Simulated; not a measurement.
A free-standing 2H monolayer of MoSe₂ was relaxed with 5 functionals, cell and atoms free, the symmetry of the start kept (meshes: PBE 12×12×1, r2SCAN 12×12×1, PBEsol 12×12×1, LDA 12×12×1, HSE06 6×6×1). (Simulation; spin polarisation is off.)

The HSE06 result:
```xyz
3
Lattice="3.2812 0.0000 0.0000 -1.6406 2.8416 0.0000 0.0000 0.0000 30.9777" Properties=species:S:1:pos:R:3 pbc="T T F"
Mo    0.0000    1.8944    9.0000
Se    1.6406    0.9472   10.6502
Se    1.6406    0.9472    7.3498
```
Periodic in the plane only; c spans the vacuum.

In-plane lattice: a = 3.281 Å, b = 3.281 Å, γ = 120.0°; thickness between the outer nuclei 3.30 Å. Mo is surrounded by 6 Se at 2.51 Å; Se is surrounded by 3 Mo at 2.51 Å.

**Question.** What lattice does r2SCAN give?

**Answer.** a = 3.319 Å; the area differs by +2.3 % from HSE06's. Mo has 6 Se at 2.53 Å; Se has 3 Mo at 2.53 Å.

**Question.** What lattice does PBE give?

**Answer.** a = 3.320 Å; the area differs by +2.4 % from HSE06's. Around Mo lie 6 Se at 2.54 Å; around Se lie 3 Mo at 2.54 Å.

**Question.** Held at the r2SCAN cell, what mean stress do LDA and PBE find, and does its sign point to their own minimum?

**Answer.** Yes. LDA -3.93 N/m, and its relaxed area is -4.5 % from r2SCAN's; PBE +0.55 N/m, and its relaxed area is +0.1 % from r2SCAN's. Compression counts positive, so a positive stress asks for a larger cell.

Run times: 7 timed runs behind this (inputs of 3 atoms) took 7.6 s to 2 min of wall time each (median 16 s), on 2 threads of AMD EPYC 7R13 (Zen 3), plus one NVIDIA H100 GPU for 5 of the runs. For example: LDA single point, 7.6 s on 2 threads; HSE06 relaxation, 2 min on one NVIDIA H100 GPU, with 2 threads. Each time covers all that its run computed. The hosts were shared, so the times are rough. The program was a development build.
